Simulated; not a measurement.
Infrared modes and screening in SnGeO4 (rutile sites, Cmmm)

Perturbation theory with PBEsol in a PAW code on the PBEsol cell, ground state and force constants on a 4×4×6 mesh. No spin polarisation. The prototype was imposed, so other structures may be more stable.

It is orthorhombic, Cmmm (No. 65); conventional cell a = 6.451 Å, b = 6.560 Å, c = 3.056 Å, 10.78 Å³ an atom. Ge is surrounded by 6 O at 1.88–1.94 Å; Sn is surrounded by 6 O at 2.03–2.08 Å; O is surrounded by 1 Ge at 1.88 Å and 2 Sn at 2.03 Å; O is surrounded by 2 Ge at 1.94 Å and 1 Sn at 2.08 Å.

```
CELL_PARAMETERS angstrom
3.22542 -3.27985 0.00000
3.22542 3.27985 0.00000
0.00000 0.00000 3.05616
ATOMIC_POSITIONS crystal
Ge 0.50000 0.50000 0.50000
Sn 0.00000 0.00000 0.00000
O 0.20790 0.20790 0.50000
O 0.79210 0.79210 0.50000
O 0.68309 0.31691 0.00000
O 0.31691 0.68309 0.00000
```

Optical modes without the longitudinal term:
```csv
ω (cm⁻¹),degeneracy,"IR intensity, summed over the level ((D/Å)²/amu)"
115,1,0.00
164,1,0.43
222,1,13.08
262,1,8.22
313,1,0.02
343,1,9.41
388,1,0.00
394,1,0.00
411,1,36.33
524,1,0.00
562,1,21.07
587,1,3.53
630,1,23.05
636,1,0.00
774,1,0.00
```

All optical modes at Γ are real, from 115 to 774 cm⁻¹ without the longitudinal term; this says nothing of other wave vectors. With the long-range field the highest mode reaches 785 cm⁻¹. The program warns that the force constants, and all that is formed from them, aren't settled on this k mesh. Of the real levels 9 are infrared active, the strongest at 411 cm⁻¹.

The electronic dielectric tensor ε∞ is 4.59, 4.62 and 4.89 along x, y and z. With the ions relaxed, ε⁰ is 13.1, 15.6 and 12.9 along x, y and z. Born charges, averaged over directions: Ge +4.29, Sn +4.27, O -2.14 e. The program notes that the ground state's band table doesn't vouch for all the bands that the response reads.

For comparison, on the r2SCAN cell the mean ε∞ is 4.14 with r2SCAN (ground state on 6×6×8; least gap 1.83 eV).

Spin-orbit coupling is left out, which matters wherever the heavy atoms make up the band edges.

Timing: 7 timed runs behind this took 6.2 to 87 s of wall time each (median 23 s), on 2 threads of AMD EPYC 7R13 (Zen 3), plus one NVIDIA H100 GPU for 2 of the runs. Among them: PBE band structure (6 atoms), 6.2 s on 2 threads; r2SCAN single point (6 atoms), 8.1 s on 2 threads; PBEsol relaxation (6 atoms), 22 s on 2 threads; PBE relaxation (6 atoms), 23 s on 2 threads; r2SCAN relaxation (6 atoms), 45 s on 2 threads; PBEsol phonon run, 52 s on one NVIDIA H100 GPU, with 2 threads. The times give a sense of scale, and aren't a controlled comparison. The hosts were shared, so the times are rough. The program was a development build.
